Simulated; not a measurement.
# N on Ni(100): change of the work function, part 3 of 5

Aim: the work function of Ni(100) at several coverages of N (hollow site), and the dipole that each adsorbate carries.

Plane-wave DFT, PBE, built-in PAW.

So far, work function, upper face (eV): step 2 (the clean slab) 4.88.

## Step 3: The covered slab, k-mesh 6×6×1, coverage 0.25 ML (continued)

Electrostatic potential energy in the ca plane at fractional y = 0.250, with atoms of Ni and N within 0.2 Å of it. With pseudopotentials it is smooth inside the atoms' cores, unlike the true potential.

Ten even steps from '0' (-59 eV) to '9' (7 eV), each cell a mean:
```
99999988899999988889999999999999999999999999
99999742479999863258999999999999999999999999
99998500159999730027999999999999999999999999
99998500159999730027999999999999999999999999
99999742479999863368999999999999999999999999
99999987899999988889999999999999999999999999
99999998999999998899999999999999999999999999
99999865689999976579987899999999999999999999
99999610269999841038862279999999999999999999
99998500059999720017840059999999999999999999
99999610269999841038862279999999999999999999
99999865789999986579987899999999999999999999
99999998999999999899999999999999999999999999
```
Columns run along c (16.0 Å, from fractional 0.27 to 0.93 of the cell; values clipped at the 3rd and 97th percentile), rows up along a (5.0 Å). Atoms in or near the plane, at fractional coordinates: Ni at (0.37, 0.25), Ni at (0.52, 0.25), Ni at (0.37, 0.75), Ni at (0.52, 0.75), N at (0.61, 0.25).

The relaxation took 7 steps and lowered the energy by 0.44 eV; the largest force on the free atoms ends at 0.019 eV/Å.

By hand: a sheet of dipoles makes a step −p/(ε₀A) in the electron's potential. With e/ε₀ = 180.95 V·Å, p = -0.02648 e·Å and A = 24.78 Å², that is −180.95 × (-0.02648) / 24.78 = +0.193 eV, and the two vacuum levels of the run differ by +0.193 eV.

The covered face has 5.09 eV, +0.20 eV against the clean one; the bare back face has moved by +0.01 eV, a measure of how thin the slab is.

## Step 4: Adsorbate added, k-mesh 6×6×1, coverage 0.5 ML

System of this step: Ni8N (N/Ni(100)). The cell holds 18 atoms: 16 Ni and 2 N. Its edges and angles: a = 4.978 Å, b = 4.978 Å, c = 24.075 Å, α = 90.0°, β = 90.0°, γ = 90.0°. Vacuum lies along c.

Another coverage, to see how the dipoles act on each other as their distance changes.

File input.yaml:

```yaml
crystal:
  lattice:
    - [4.9780317396, 0.0, 0.0]
    - [0.0, 4.9780317396, 0.0]
    - [0.0, 0.0, 24.0752048366]
  atoms:
    - { symbol: Ni, position: [0.25, 0.25, 0.3738285951], spin: 0.76 }
    - { symbol: Ni, position: [0.0, 0.0, 0.4469328537], spin: 0.69 }
    - { symbol: Ni, position: [0.25, 0.25, 0.520957103], spin: 0.7 }
    - { symbol: Ni, position: [0.0, 0.0, 0.5912980472], spin: 0.76 }
    - { symbol: Ni, position: [0.25, 0.75, 0.3738285951], spin: 0.76 }
    - { symbol: Ni, position: [0.0, 0.5, 0.4469328537], spin: 0.69 }
    - { symbol: Ni, position: [0.25, 0.75, 0.520957103], spin: 0.7 }
    - { symbol: Ni, position: [0.0, 0.5, 0.5912980472], spin: 0.76 }
    - { symbol: Ni, position: [0.75, 0.25, 0.3738285951], spin: 0.76 }
    - { symbol: Ni, position: [0.5, 0.0, 0.4469328537], spin: 0.69 }
    - { symbol: Ni, position: [0.75, 0.25, 0.520957103], spin: 0.7 }
    - { symbol: Ni, position: [0.5, 0.0, 0.5912980472], spin: 0.76 }
    - { symbol: Ni, position: [0.75, 0.75, 0.3738285951], spin: 0.76 }
    - { symbol: Ni, position: [0.5, 0.5, 0.4469328537], spin: 0.69 }
    - { symbol: Ni, position: [0.75, 0.75, 0.520957103], spin: 0.7 }
    - { symbol: Ni, position: [0.5, 0.5, 0.5912980472], spin: 0.76 }
    - { symbol: "N", position: [0.25, 0.25, 0.6261714049] }
    - { symbol: "N", position: [0.75, 0.75, 0.6261714049] }
magnetization:
  spin_polarized: true
kpoints:
  mp_grid: { grid: [6, 6, 1] }
hamiltonian:
  xc: pbe
scf:
  occupations: { method: fermi_dirac, width: 0.1 }
  convergence: { dr2_threshold: 1.0e-08 }
efield:
  axis: 3
  dipole_correction: true
  ramp_position: 0.97
  ramp_width: 0.06
relax:
  f_tol: 0.02
  max_steps: 60
  constraints: [{ sites: [0, 1, 4, 5, 8, 9, 12, 13] }]
output:
  bader: true
  dos: { projected: true, e_range: [-8, 4] }
  write_potential: true
  write_density: true
  volumetric_format: npy
```

Run with:

```bash
$ dft run input.yaml --threads 4 --pin off --max-ram 12288MiB --backend cpu --events-out ev --progress --plain --runs-dir out
```

Numbers of over 12 decimals in the logs are rounded to 6 here.

The log of the run:

```text
[...]
Crystal: 18 atoms, lattice volume = 596.603 Å³
Basis set: ecut = 420 eV, 11701 PW (Γ), exchange–correlation on 72×72×324 points (8 copies of the dense FFT grid, shifted against one another)
Bands: 186, of which v1, the nominal top of the filled ones, is band 149 counted from 1 (148 counted from 0)
Symmetry: 16 space group operations
k-points: 10 of 36
[...]
Starting moments: Σ|m| = 11.64 μB on 16 of 18 sites
[...]
SCF iter   1: F=—  HF=-94184.326555 eV  |F-HF|=—  |Δ(HF+E_count)|=         —  Δρ=3.32e-2 (↑2.29e-2 ↓3.32e-2)  dr2=2.07e1  dr2_m=9.94e-1  M=12.403 μB ∫|m|=12.853 μB  β_m=1.00  ethr=3.10e-3  p=-0.000 e·Å  D=-1.66e-6 V/Å  ΔV_dip=0.00 eV  dr2_dipole=2.12e0  V_vac-E_F(+/−)=7.24/7.24 eV  ⟨swp⟩=9.7  Hψ=18838  notcnv=0  defer=173
[...]
SCF iter  22: F=-94197.523862 eV  HF=-94197.523862 eV  |F-HF|=3.55e-9  |Δ(HF+E_count)|=   1.48e-9  Δρ=4.50e-7 (↑1.15e-7 ↓4.50e-7)  dr2=3.15e-9  dr2_m=1.72e-10  M=7.799 μB ∫|m|=8.853 μB  ethr=1.00e-12  p=-0.131 e·Å  D=-3.98e-2 V/Å  ΔV_dip=0.96 eV  dr2_dipole=5.97e-10  V_vac-E_F(+/−)=5.85/4.89 eV  ⟨swp⟩=6.0  Hψ=20038  notcnv=0
SCF 1 converged in 22 iterations: F = -94197.523862 eV  dr2 = 3.15e-9
[...]
relax step   1: F+E_penalty+E_count = -94197.52386220 eV  Δ(F+E_penalty+E_count) = +0.000e0 eV  max|allowed force component| = 2.161e0 eV/Å  Δτ_max = 0.0000 Å  (22 SCF iters, accepted)
[...]
SCF iter  14: F=-94197.961108 eV  HF=-94197.961108 eV  |F-HF|=3.51e-9  |Δ(HF+E_count)|=   2.84e-9  Δρ=5.43e-7 (↑1.90e-7 ↓5.43e-7)  dr2=3.79e-9  dr2_m=3.56e-10  M=7.735 μB ∫|m|=8.832 μB  ethr=1.00e-12  p=-0.107 e·Å  D=-3.25e-2 V/Å  ΔV_dip=0.78 eV  dr2_dipole=4.08e-10  V_vac-E_F(+/−)=5.66/4.88 eV  ⟨swp⟩=11.8  Hψ=24902  notcnv=0
SCF 2 converged in 14 iterations: F = -94197.961108 eV  dr2 = 3.79e-9
relax step   2: F+E_penalty+E_count = -94197.96110807 eV  Δ(F+E_penalty+E_count) = -4.372e-1 eV  max|allowed force component| = 1.757e0 eV/Å  Δτ_max = 0.0412 Å  (14 SCF iters, accepted)
[...]
SCF iter  13: F=-94198.584095 eV  HF=-94198.584095 eV  |F-HF|=5.12e-9  |Δ(HF+E_count)|=   1.75e-8  Δρ=5.55e-7 (↑1.75e-7 ↓5.55e-7)  dr2=4.28e-9  dr2_m=3.59e-10  M=7.931 μB ∫|m|=9.096 μB  ethr=2.06e-12  p=-0.038 e·Å  D=-1.16e-2 V/Å  ΔV_dip=0.28 eV  dr2_dipole=8.46e-10  V_vac-E_F(+/−)=5.16/4.88 eV  ⟨swp⟩=12.7  Hψ=26502  notcnv=0
SCF 3 converged in 13 iterations: F = -94198.584095 eV  dr2 = 4.28e-9
relax step   3: F+E_penalty+E_count = -94198.58409489 eV  Δ(F+E_penalty+E_count) = -6.230e-1 eV  max|allowed force component| = 1.379e-1 eV/Å  Δτ_max = 0.1940 Å  (13 SCF iters, accepted)
[...]
relax step   4: F+E_penalty+E_count = -94198.58840427 eV  Δ(F+E_penalty+E_count) = -4.309e-3 eV  max|allowed force component| = 4.670e-2 eV/Å  Δτ_max = 0.0284 Å  (13 SCF iters, accepted)
[...]
relax step   5: F+E_penalty+E_count = -94198.58915490 eV  Δ(F+E_penalty+E_count) = -7.506e-4 eV  max|allowed force component| = 2.387e-2 eV/Å  Δτ_max = 0.0124 Å  (12 SCF iters, accepted)
SCF iter   1: F=—  HF=-94198.588966 eV  |F-HF|=—  |Δ(HF+E_count)|=         —  Δρ=1.55e-4 (↑1.33e-4 ↓1.55e-4)  dr2=4.20e-4  dr2_m=1.25e-5  M=7.949 μB ∫|m|=9.116 μB  β_m=1.00  ethr=1.02e-6  p=-0.037 e·Å  D=-1.11e-2 V/Å  ΔV_dip=0.27 eV  dr2_dipole=8.04e-5  V_vac-E_F(+/−)=5.14/4.88 eV  ⟨swp⟩=2.6  Hψ=6307  notcnv=0  defer=21
[...]
SCF iter  11: F=-94198.589283 eV  HF=-94198.589283 eV  |F-HF|=2.18e-10  |Δ(HF+E_count)|=  8.73e-11  Δρ=4.62e-7 (↑2.44e-7 ↓4.62e-7)  dr2=2.83e-9  dr2_m=1.40e-10  M=7.951 μB ∫|m|=9.118 μB  ethr=3.36e-12  p=-0.035 e·Å  D=-1.07e-2 V/Å  ΔV_dip=0.26 eV  dr2_dipole=1.55e-10  V_vac-E_F(+/−)=5.14/4.88 eV  ⟨swp⟩=9.6  Hψ=23453  notcnv=0
SCF 6 converged in 11 iterations: F = -94198.589283 eV  dr2 = 2.83e-9
relax step   6: F+E_penalty+E_count = -94198.58928299 eV  Δ(F+E_penalty+E_count) = -1.281e-4 eV  max|allowed force component| = 1.690e-3 eV/Å  Δτ_max = 0.0051 Å  (11 SCF iters, accepted)
[...]
SCF converged after 11 iterations
Magnetization: 7.9510 μB (152.9755 up, 145.0245 down)
Absolute magnetization: 9.1868 μB (∫|ρ↑−ρ↓|, with the PAW one-centre terms)
[...]
Per-site moments (μB) at R_I (Å): [(0.757197, 1.026719), (0.674237, 1.015460), (0.582929, 0.954713), (0.020584, 0.752271), (0.769566, 1.026719), (0.674237, 1.015460), (0.690606, 1.015460), (0.020584, 0.752271), (0.769566, 1.026719), (0.674237, 1.015460), (0.690606, 1.015460), (0.020584, 0.752271), (0.757197, 1.026719), (0.674237, 1.015460), (0.582929, 0.954713), (0.020584, 0.752271), (0.015895, 0.752271), (0.015895, 0.752271)]
Free energy (F): -94198.589283 eV
[...]
Internal energy: -94197.764440 eV  (E = F + TS)
E sigma→0 (E₀):  -94198.176861 eV
Entropy (-TS):   -0.824843 eV (-45.825 meV/atom)
Fermi energy:    2.150119 eV
Dipole field:    D = -0.010721 V/Å  (p = -0.035349 e·Å, saw-weighted, corrected)
Work function:   Φ+ = 5.1352 eV   Φ− = 4.8771 eV
[...]
--- Forces (eV/Å), atoms counted from 1 ---
  atom   1  Ni    -0.00000000     0.00000000     0.34748990
  atom   2  Ni    -0.00000000     0.00000000    -0.32750525
  atom   3  Ni    -0.00000000     0.00000000     0.00003257
  atom   4  Ni    -0.00000000    -0.00000000     0.00090286
  atom   5  Ni    -0.00000000    -0.00000000     0.30650912
  atom   6  Ni    -0.00000000     0.00000000    -0.32750525
  atom   7  Ni     0.00000000     0.00000000     0.00085964
  atom   8  Ni     0.00000000     0.00000000     0.00090286
  atom   9  Ni    -0.00000000    -0.00000000     0.30650912
  atom  10  Ni    -0.00000000     0.00000000    -0.32750525
  atom  11  Ni     0.00000000     0.00000000     0.00085964
  atom  12  Ni     0.00000000     0.00000000     0.00090286
  atom  13  Ni    -0.00000000     0.00000000     0.34748990
  atom  14  Ni    -0.00000000     0.00000000    -0.32750525
  atom  15  Ni    -0.00000000     0.00000000     0.00003257
  atom  16  Ni    -0.00000000    -0.00000000     0.00090286
  atom  17  N      0.00000000     0.00000000    -0.00169019
  atom  18  N     -0.00000000     0.00000000    -0.00169019
  max |Σ_I F_I| component: 7.45e-6 eV/Å
--- Band table (eV; the first three rows and the last of 20) ---
  k-point 0 ↑: bands = [... 145 lower, 1.5902, 1.7150, 1.8054, 1.8089, 1.8089, 1.9597, 2.1030, 2.4960, ... 33 higher]
  k-point 1 ↑: bands = [... 145 lower, 1.5846, 1.6214, 1.6365, 1.7620, 1.7909, 1.7975, 1.8996, 1.9796, ... 33 higher]
  k-point 2 ↑: bands = [... 145 lower, 1.5408, 1.5461, 1.5490, 1.6080, 1.6486, 1.6863, 1.7016, 2.0701, ... 33 higher]
  k-point 9 ↓: bands = [... 145 lower, 1.9237, 2.1346, 2.1346, 2.2111, 2.2111, 2.3828, 2.3828, 2.4775, ... 33 higher]
--- Relaxed structure (6 steps of the walk, 6 accepted, 0 SCFs on fresh bases) ---
  F+E_penalty+E_count = -94198.58928299 eV   max|allowed force component| = 1.690e-3 eV/Å
  atoms:
    - { symbol: Ni, position: [0.250000, 0.250000, 0.373829] }
    - { symbol: Ni, position: [0.0, 0.0, 0.446933] }
    - { symbol: Ni, position: [0.250000, 0.250000, 0.520763] }
    - { symbol: Ni, position: [0, 0, 0.597053] }
    - { symbol: Ni, position: [0.250000, 0.75, 0.373829] }
    - { symbol: Ni, position: [0.0, 0.500000, 0.446933] }
    - { symbol: Ni, position: [0.250000, 0.75, 0.518425] }
    - { symbol: Ni, position: [0, 0.500000, 0.597053] }
    - { symbol: Ni, position: [0.75, 0.250000, 0.373829] }
    - { symbol: Ni, position: [0.500000, 0.0, 0.446933] }
    - { symbol: Ni, position: [0.75, 0.250000, 0.518425] }
    - { symbol: Ni, position: [0.500000, 0, 0.597053] }
    - { symbol: Ni, position: [0.75, 0.75, 0.373829] }
    - { symbol: Ni, position: [0.500000, 0.500000, 0.446933] }
    - { symbol: Ni, position: [0.75, 0.75, 0.520763] }
    - { symbol: Ni, position: [0.500000, 0.500000, 0.597053] }
    - { symbol: N, position: [0.250000, 0.250000, 0.616897] }
    - { symbol: N, position: [0.75, 0.75, 0.616897] }
--- Bader charges: 18 sites ---
  site symbol  charge [e]  shift [e]    m [muB]
     0     Ni     -0.0140     0.0000     0.7179
     1     Ni      0.0204     0.0001     0.6359
     2     Ni      0.0929     0.0006     0.5516
     3     Ni      0.4515     0.0078     0.0109
     4     Ni     -0.0160     0.0001     0.7311
     5     Ni      0.0205     0.0001     0.6359
     6     Ni      0.0207     0.0002     0.6627
     7     Ni      0.4515     0.0078     0.0109
     8     Ni     -0.0160     0.0001     0.7311
     9     Ni      0.0205     0.0001     0.6359
    10     Ni      0.0208     0.0002     0.6627
    11     Ni      0.4515     0.0078     0.0109
    12     Ni     -0.0140     0.0000     0.7179
    13     Ni      0.0205     0.0001     0.6359
    14     Ni      0.0929     0.0006     0.5516
    15     Ni      0.4515     0.0078     0.0109
    16      N     -1.0276     0.0148     0.0184
    17      N     -1.0276     0.0148     0.0184
  estimated error of the sums over rays = 7.7e-4 e
```

It took 13 min on 4 threads of Arm Neoverse V1, shared host; peak memory 3.6 GiB; 50 min of CPU time.

Step by step:

```
step  energy less that of the first step (eV)  largest force component (eV/Å)
   1                                   0.0000                          2.1613
   2                                  -0.4372                          1.7575
   3                                  -1.0602                          0.1379
   4                                  -1.0645                          0.0467
   5                                  -1.0653                          0.0239
   6                                  -1.0654                          0.0017
```

Forces are held to the 16 operations that the run works with; a distortion that breaks them can't arise in this run.

The atoms that moved most (Å):

```
atom     dx     dy      dz  length
 N18  0.000  0.000  -0.223   0.223
 N17  0.000  0.000  -0.223   0.223
 Ni4  0.000  0.000   0.139   0.139
 Ni8  0.000  0.000   0.139   0.139
Ni16  0.000  0.000   0.139   0.139
Ni12  0.000  0.000   0.139   0.139
 Ni7  0.000  0.000  -0.061   0.061
Ni11  0.000  0.000  -0.061   0.061
```

Final coordinates:

```xyz
18
Lattice="4.9780 0.0000 0.0000 0.0000 4.9780 0.0000 0.0000 0.0000 24.0752" Properties=species:S:1:pos:R:3
Ni    1.2445    1.2445    9.0000
Ni    0.0000    0.0000   10.7600
Ni    1.2445    1.2445   12.5375
Ni    0.0000    0.0000   14.3742
Ni    1.2445    3.7335    9.0000
Ni    0.0000    2.4890   10.7600
Ni    1.2445    3.7335   12.4812
Ni    0.0000    2.4890   14.3742
Ni    3.7335    1.2445    9.0000
Ni    2.4890    0.0000   10.7600
Ni    3.7335    1.2445   12.4812
Ni    2.4890    0.0000   14.3742
Ni    3.7335    3.7335    9.0000
Ni    2.4890    2.4890   10.7600
Ni    3.7335    3.7335   12.5375
Ni    2.4890    2.4890   14.3742
N     1.2445    1.2445   14.8519
N     3.7335    3.7335   14.8519
```

Numbers from this step:

| Property | Result |
| --- | --- |
| energy at zero smearing | -94198.1769 eV |
| total moment | 7.951 μB |
| work function, upper face | 5.135 eV |
| work function, lower face | 4.877 eV |
| dipole along the normal | -0.03535 e·Å |
| step between the vacuum levels | 0.2581 eV |

The density of states has structure finer than the step of the table below, so its rows give means over 0.25 eV, whole bins alone (the curve runs from -8 to 1.98 eV). Peaks (eV: height): total -2.200: 60.7, -1.650: 77.1, -1.140: 64.3, -1.080: 73.5, -0.690: 75.9, -0.600: 62.7, -0.540: 61.5; up -2.200: 40.8, -1.770: 32.3, -1.650: 58.7, -1.140: 40.7, -0.810: 36.0, -0.690: 61.7, -0.600: 44.1; down -1.530: 35.0, -1.380: 34.4, -1.080: 37.8, -0.900: 35.7, -0.480: 34.8, -0.360: 40.4, 0.240: 32.2.

Density of states against energy, zero at the Fermi level; means over each step; values in states/eV a cell:

```
energy (eV)  total     up   down
      -7.75   1.22  0.607  0.609
      -7.50   1.61  0.833  0.775
      -7.25   8.27   4.20   4.07
      -7.00   5.42   2.66   2.76
      -6.75   1.89  0.957  0.929
      -6.50   4.10   2.11   1.99
      -6.25   7.85   3.83   4.02
      -6.00   3.08   1.61   1.47
      -5.75   7.64   3.86   3.78
      -5.50   5.54   2.91   2.63
      -5.25   12.5   6.40   6.07
      -5.00   7.81   4.83   2.98
      -4.75   7.96   3.31   4.65
      -4.50   5.20   3.27   1.93
      -4.25   10.4   6.68   3.69
      -4.00   14.0   9.20   4.78
      -3.75   22.6   15.6   7.03
      -3.50   22.7   13.4   9.26
      -3.25   30.0   13.2   16.8
      -3.00   29.9   15.3   14.6
      -2.75   26.2   13.5   12.7
      -2.50   27.3   16.4   10.9
      -2.25   45.9   27.7   18.2
      -2.00   33.1   17.2   15.9
      -1.75   44.1   25.7   18.5
      -1.50   46.3   22.1   24.2
      -1.25   47.0   24.2   22.8
      -1.00   48.3   25.5   22.8
      -0.75   46.6   33.4   13.2
      -0.50   47.6   20.6   26.9
      -0.25   28.3   4.27   24.0
       0.00   24.5   4.65   19.9
       0.25   21.9   4.16   17.8
       0.50   14.8   5.87   8.93
       0.75   9.62   3.23   6.39
       1.00   5.46   2.66   2.80
       1.25   4.97   2.94   2.03
       1.50   5.60   2.70   2.90
       1.75   4.97   1.88   3.09
```

Projected DOS per atom over height of the atomic layer and energy from the Fermi level. Layers: Ni4 Ni4 Ni4 Ni4 N2 from below.

Ten even steps from '0' (0.01 states/eV) to '9' (3.94 states/eV), each cell a mean:
```
00000
00000
00011
22221
44311
85840
96650
86670
64560
56560
34340
35540
25320
12100
01000
00014
00013
00002
00002
00001
00013
00000
```
Columns: height of the atomic layer (Å) from 9 to 14.9 (not evenly spaced); rows upwards: energy from the Fermi level (eV) from -7.96 to 1.95.

Projected DOS per atom, spin up over height of the atomic layer and energy from the Fermi level. Layers: Ni4 Ni4 Ni4 Ni4 N2 from below.

Values in states/eV, 22 rows by 5 columns, each cell a mean:
```
0.07 0.09 0.09 0.06 0.11
0.13 0.15 0.13 0.10 0.15
0.11 0.07 0.11 0.19 0.22
0.15 0.15 0.15 0.52 0.43
0.20 0.22 0.19 0.31 0.23
1.17 1.21 1.53 0.81 0.24
2.36 1.52 1.64 1.34 0.10
1.66 1.08 1.20 1.40 0.11
1.71 1.03 0.98 1.40 0.09
1.51 1.56 1.49 1.30 0.07
0.86 0.87 0.83 0.71 0.06
0.76 0.91 1.04 0.85 0.11
0.59 1.38 1.08 0.58 0.09
0.35 0.80 0.46 0.19 0.11
0.16 0.31 0.20 0.10 0.08
0.12 0.19 0.23 0.33 0.80
0.07 0.09 0.14 0.27 0.76
0.03 0.08 0.10 0.16 0.43
0.09 0.13 0.11 0.18 0.52
0.01 0.02 0.04 0.13 0.33
0.02 0.08 0.11 0.27 0.65
0.02 0.06 0.05 0.01 0.02
```
Columns: height of the atomic layer (Å) from 9 to 14.9 (not evenly spaced); rows upwards: energy from the Fermi level (eV) from -7.96 to 1.95.

Projected DOS per atom, spin down over height of the atomic layer and energy from the Fermi level. Layers: Ni4 Ni4 Ni4 Ni4 N2 from below.

Ten even steps from '0' (0.01 states/eV) to '9' (2.17 states/eV), each cell a mean:
```
00000
00000
00011
44321
76621
95830
74440
76570
33560
34350
24240
25440
13220
01100
00000
00013
00013
00001
00002
00001
00012
00000
```
Columns: height of the atomic layer (Å) from 9 to 14.9 (not evenly spaced); rows upwards: energy from the Fermi level (eV) from -7.96 to 1.95.

Site moment by atom:

```
atom  site moment (μB)
 Ni1             0.757
 Ni2             0.674
 Ni3             0.583
 Ni4             0.021
 Ni5             0.770
 Ni6             0.674
 Ni7             0.691
 Ni8             0.021
 Ni9             0.770
Ni10             0.674
Ni11             0.691
Ni12             0.021
Ni13             0.757
Ni14             0.674
Ni15             0.583
Ni16             0.021
 N17             0.016
 N18             0.016
```

The relaxation took 6 steps and lowered the energy by 1.1 eV; the largest force on the free atoms ends at 0.0017 eV/Å.

The covered face has 5.14 eV, +0.25 eV against the clean one; the bare back face has moved by -0.01 eV, a measure of how thin the slab is.

(Continued in part 4 of 5.)

[Logs are printed without paths, hosts, clocks, repeated set-up lines and the standing remarks that a program may print on its own settings, such as how far it seeks lower states.]

[Hosts, paths, dates, database ids (printed as entryN), source tags and the programs' standing remarks are cut or masked in the printed files.]

[Maps of the electrostatic potential energy from the program leave out the sawtooth potential of an applied field or a dipole correction, so their vacuum need not be flat; planar profiles and work functions include it.]

[The density of states shown here was stored with 400 of the rows of the run's finer table, so its peaks can read low, often by over a quarter, or be missed, and its means over a window can be off by a tenth or more.]
